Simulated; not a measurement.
All numbers below come from DFT PBE, scalar-relativistic, plane waves, PAW. All cells share a 420 eV cutoff and Γ-centred k meshes spaced at most about 0.3 Å⁻¹ (about 0.25 or finer for metals, 2π included). No spin polarisation.

All energies are static (0 K, no zero-point motion).

Question: Which of these relaxed structures of Te5As is the lowest in energy?
A. Space group F-43m (No. 216), cubic, a = 8.864 Å. Te on a site of symmetry 3m is surrounded by 6 Te at 3.13–3.14 Å, 3 As at 3.67 Å and 3 Te at 3.68 Å; Te on a site of symmetry -43m has 12 Te at 3.68 Å and 4 As at 3.84 Å; As is surrounded by 16 Te at 3.67–3.84 Å (long against covalent radii, as for large ions).
B. Space group P6/mmm (No. 191), hexagonal, a = 5.550 Å, c = 6.231 Å. Te on a site of symmetry 3m is surrounded by 1 Te at 2.98 Å, 4 Te at 3.20–3.25 Å, 3 As at 3.53 Å and 3 Te at 3.59 Å; Te on a site of symmetry 6/mmm is surrounded by 2 As at 3.12 Å and 12 Te at 3.59 Å; around As lie 2 Te at 3.12 Å and 12 Te at 3.53 Å.
C. Space group P-6m2 (No. 187), hexagonal, a = 3.987 Å, c = 12.920 Å. Te on a site of symmetry 3m has 3 As at 2.98 Å and 3 Te at 3.31 Å; around Te on a second site of symmetry 3m lie 6 Te at 3.17–3.31 Å; Te on a site of symmetry -6m2 is surrounded by 6 Te at 3.17 Å; around As lie 6 Te at 2.98 Å.

Answer: C. The next of these, B, lies 218 meV/atom higher. Counting all near atoms (for each partner element, those within 1.25 times its shortest distance or 1.15 times the sum of covalent radii, where it is the nearest in units of that sum or under 1.3; a plus sign parts groups by distance over the sum of covalent radii; the shortest distance is added where it exceeds 1.18 times the sum of covalent radii; a slash parts the counts of unlike sites): C has Te 6/6+7, As 6; B has Te 2 from 3.1 Å/8, As 2+12 from 3.1 Å; A has Te 6+3/12 from 3.7 Å, As 16 from 3.7 Å. B holds Te–Te pairs (shortest 2.98 Å) (bonds between like non-metal atoms; other contacts aren't counted). All come from invented guesses. The lowest form computed isn't among them: it has space group R-3m (No. 166), 32.5 Å³/atom and lies 44 meV/atom below the best shown. Even the lowest of the cells shown lies +0.20 eV/atom against the elements.

These runs have no spin–orbit coupling, which can matter for Te. In P-6m2, P6/mmm, F-43m an odd number of electrons in the primitive cell allows no gap without spin; a larger cell or a magnetic state could open one. Cells relaxed within their symmetry can be saddle points. Some candidate types were left out of the draw beforehand, so a known form may be missing.
